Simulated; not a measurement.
Level of theory: DFT PBE, scalar-relativistic, plane waves, PAW. All cells share a 420 eV cutoff and Γ-centred k meshes spaced at most about 0.3 Å⁻¹ (about 0.25 or finer for metals, 2π included). Spin is collinear in cells that carry moments; the others ran without spin or lost their moments.

Each guess is relaxed in cell and atoms at zero pressure, on a coarse mesh first where it starts far from rest and then on a converged one. The steps can't lower the symmetry of the start, but it can rise. Energies are static (0 K, no zero-point motion).

Two unrelaxed guesses for AlV3N4:

A. (collinear spin from parallel moments)

```cif
data_structure
_symmetry_space_group_name_H-M 'Pm-3m'
_symmetry_Int_Tables_number 221
_cell_length_a 4.6161
_cell_length_b 4.6161
_cell_length_c 4.6161
_cell_angle_alpha 90.000
_cell_angle_beta 90.000
_cell_angle_gamma 90.000
_cell_volume 98.36
loop_
_atom_site_label
_atom_site_type_symbol
_atom_site_symmetry_multiplicity
_atom_site_Wyckoff_symbol
_atom_site_fract_x
_atom_site_fract_y
_atom_site_fract_z
_atom_site_occupancy
Al1 Al 1 a 0.00000 0.00000 0.00000 1
V1 V 3 c 0.50000 0.00000 0.50000 1
N1 N 1 b 0.50000 0.50000 0.50000 1
N2 N 3 d 0.00000 0.50000 0.00000 1
```

B. (collinear spin from parallel moments)

```cif
data_structure
_symmetry_space_group_name_H-M 'P-43m'
_symmetry_Int_Tables_number 215
_cell_length_a 4.6161
_cell_length_b 4.6161
_cell_length_c 4.6161
_cell_angle_alpha 90.000
_cell_angle_beta 90.000
_cell_angle_gamma 90.000
_cell_volume 98.36
loop_
_atom_site_label
_atom_site_type_symbol
_atom_site_symmetry_multiplicity
_atom_site_Wyckoff_symbol
_atom_site_fract_x
_atom_site_fract_y
_atom_site_fract_z
_atom_site_occupancy
Al1 Al 1 b 0.50000 0.50000 0.50000 1
V1 V 3 d 0.50000 0.00000 0.00000 1
N1 N 4 e 0.75000 0.25000 0.75000 1
```

Task: Where do they end, and which end is lower?

Result: A ends lower, by 82 meV/atom. A: Pm-3m at 12.3 Å³/atom → Pm-3m at 8.7 Å³/atom; B: P-43m at 12.3 Å³/atom → P-43m at 10.8 Å³/atom. Counting N atoms around Al and V (those within 1.25 times the shortest such distance or 1.15 times the sum of covalent radii), the end of A has Al 6, V 6 and the end of B has Al 4, V 4. End of A. Conventional cell: a = 4.118 Å. Around Al lie 6 N at 2.06 Å and 12 V at 2.91 Å; around V lie 6 N at 2.06 Å, 4 Al at 2.91 Å and 8 V at 2.91 Å; N on a site of symmetry 4/mmm has 2 Al at 2.06 Å and 4 V at 2.06 Å; 1 more site not described. End of B. Conventional cell: a = 4.427 Å. Al has 4 N at 1.89 Å; V has 4 N at 1.92 Å; N has 1 Al at 1.89 Å and 3 V at 1.92 Å.

Ends held by symmetry can be saddle points. Neither end is the lowest form computed: that has Al and V ordered on rock salt sites, space group P4/mmm (No. 123) and lies 83 meV/atom below the better end. Another magnetic order may lie lower. Some structure types and database cells were kept out of the candidates from the start, so a known form may be missing.
